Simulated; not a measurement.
Free-standing sheet of W₂S₂N (a trial structure of the M2XT2 fcc type), relaxed with PBE+D3(BJ):

```yaml
crystal:
  lattice:
    - [2.99669, 0.00000, 0.00000]
    - [-1.49834, 2.59521, 0.00000]
    - [0.00000, 0.00000, 36.02581]
  periodic: [true, true, false]
  atoms:
    - { symbol: W, position: [0.33333, 0.66667, 0.51097] }
    - { symbol: W, position: [0.66667, 0.33333, 0.43279] }
    - { symbol: N, position: [0.00000, 0.00000, 0.47188] }
    - { symbol: S, position: [0.66667, 0.33333, 0.55688] }
    - { symbol: S, position: [0.33333, 0.66667, 0.38689] }
```

Computed with an electronic-structure code, DFT PBE+D3(BJ), scalar-relativistic, plane waves, PAW. Plane waves to 420 eV, a k mesh through Γ of 15×15×1 on the computed 5-atom cell and Gaussian smearing (0.10 eV); no spin polarisation. No periodic images along c.

| Item | Value |
| --- | --- |
| Band gap on the sampled k points | none (metal) |
| Work function | 5.00 eV |

Question: What does PBE+D3(BJ) with spin-orbit coupling give at the same atoms (15×15×1 mesh, 420 eV)?

Answer: Band gap on the sampled k points none (metal or semimetal); work function 4.97 eV.

Wall times with 5 atoms in the input: PBE+D3(BJ) cell relaxation, 73 s; PBE+D3(BJ) single point with spin-orbit coupling, 5 min. They ran on one thread (processor not recorded). This isn't a like-for-like benchmark. The program was a development build.
